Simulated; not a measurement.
**Relaxing sodium (hcp)**

The calculation used DFT, BLYP, plane waves (420 eV) with PAW, scalar-relativistic. (PAW data from PBE, frozen cores regenerated.)

k-point mesh 10×10×5, Fermi-Dirac smearing 0.1 eV, no spin polarisation. Cell and atoms relax.

Starting structure:

```yaml
crystal:
  lattice:
    - [3.7640418302, 0.0, 0.0]
    - [-1.8820209151, 3.2597558458, 0.0]
    - [0.0, 0.0, 6.1466803087]
  atoms:
    - { symbol: Na, position: [0.3333333333, 0.6666666667, 0.25] }
    - { symbol: Na, position: [0.6666666667, 0.3333333333, 0.75] }
hamiltonian:
  xc: blyp
  pseudopotentials:
    kind: paw
    paw:
      Na: "pseudopotentials/Na.paw"
basis:
  ecutwfc: 420
  fft_grid_basis: typed
kpoints:
  mp_grid: { grid: [10, 10, 5], shift: [0, 0, 0] }
magnetization:
  spin_polarized: false
scf:
  occupations: { method: fermi_dirac, width: 0.1 }
relax:
  max_steps: 60
  f_tol: 0.01
  cell: {}
```

Task: What cell does the relaxation end in?

Result: P6_3/mmc with a = 3.758 Å, c = 6.129 Å (c/a = 1.631); 37.47 Å³ per atom against 37.71 at the start (-0.6 %).

Task: How much energy does the relaxation gain?

Result: 0.0 meV per atom.

The BLYP relaxation behind this (2 atoms in its input) needed 2.9 s on 2 threads (processor not recorded). The program was a development build.
